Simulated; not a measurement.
Level of theory: DFT PBE, scalar-relativistic, plane waves, PAW. Settings: cutoff 420 eV, Γ-centred meshes spaced at most about 0.3 Å⁻¹, and about 0.25 Å⁻¹ or finer for metals (2π included), Gaussian smearing. Spin is collinear.

Each guess is relaxed in cell and atoms at zero pressure, on a coarse mesh first where it starts far from rest and then on a converged one. The steps can't lower the symmetry of the start, but it can rise. Energies are static (0 K, no zero-point motion).

Two unrelaxed guesses for MnH₄:

Guess 1. (collinear spin from parallel moments)

```xyz
5
Lattice="2.4172 0.0000 0.0000 -1.2086 2.0934 0.0000 0.0000 0.0000 7.7725" Properties=species:S:1:pos:R:3 pbc="T T T"
Mn    0.0000    0.0000    0.0000
H     0.0000    1.3956    6.7299
H     0.0000    1.3956    2.9287
H     1.2086    0.6978    1.0426
H     1.2086    0.6978    4.8438
```

Guess 2. (collinear spin from parallel moments)

```xyz
5
Lattice="3.6868 0.0000 0.0000 0.0000 3.6868 0.0000 0.0000 0.0000 3.4710" Properties=species:S:1:pos:R:3 pbc="T T T"
Mn    1.8434    1.8434    0.0000
H     0.6225    1.8434    0.0000
H     3.0642    1.8434    0.0000
H     1.8434    0.6225    0.0000
H     1.8434    3.0642    0.0000
```

**Question.** Which guess leads to the lower structure, and by how much?

**Answer.** Guess 1 ends lower, by 236 meV/atom. Guess 1: P-3m1 at 7.9 Å³/atom → P-3m1 at 8.9 Å³/atom; Guess 2: P4/mmm at 9.4 Å³/atom → P4/mmm at 12.1 Å³/atom. Counting H atoms around Mn (those within 1.25 times the shortest such distance or 1.15 times the sum of covalent radii), the end of guess 1 has Mn 6 and the end of guess 2 has Mn 4. The end of guess 2 holds H–H pairs (shortest 0.87 Å); in the end of guess 1 the shortest H–H distance is 1.40 Å. End of guess 1. Conventional cell: a = 2.428 Å, c = 8.684 Å. Around Mn lie 6 H at 1.74 Å and 6 Mn at 2.43 Å; H on its first site has 3 Mn at 1.74 Å; H on its second site has 3 H at 1.40 Å (long contacts). End of guess 2. Conventional cell: a = 4.724 Å, c = 2.704 Å. Mn has 4 H at 1.93 Å; H is surrounded by 1 H at 0.87 Å and 1 Mn at 1.93 Å.

Ends held by symmetry can be saddle points. Neither end is the lowest form computed: that has space group C2/m (No. 12) and lies 0.32 eV/atom below the better end. Even the lowest of the cells shown lies +0.39 eV/atom against the elements. No dispersion correction is applied, so the spacing and binding between layers, chains or molecules are poorly described (P-3m1), and this can change margins and order among such cells. With hydrogen, zero-point motion can shift such differences by 10 meV/atom or more. The magnetic state reached may not be the lowest. Some types were kept out of the candidates beforehand, so the set may lack a known form.
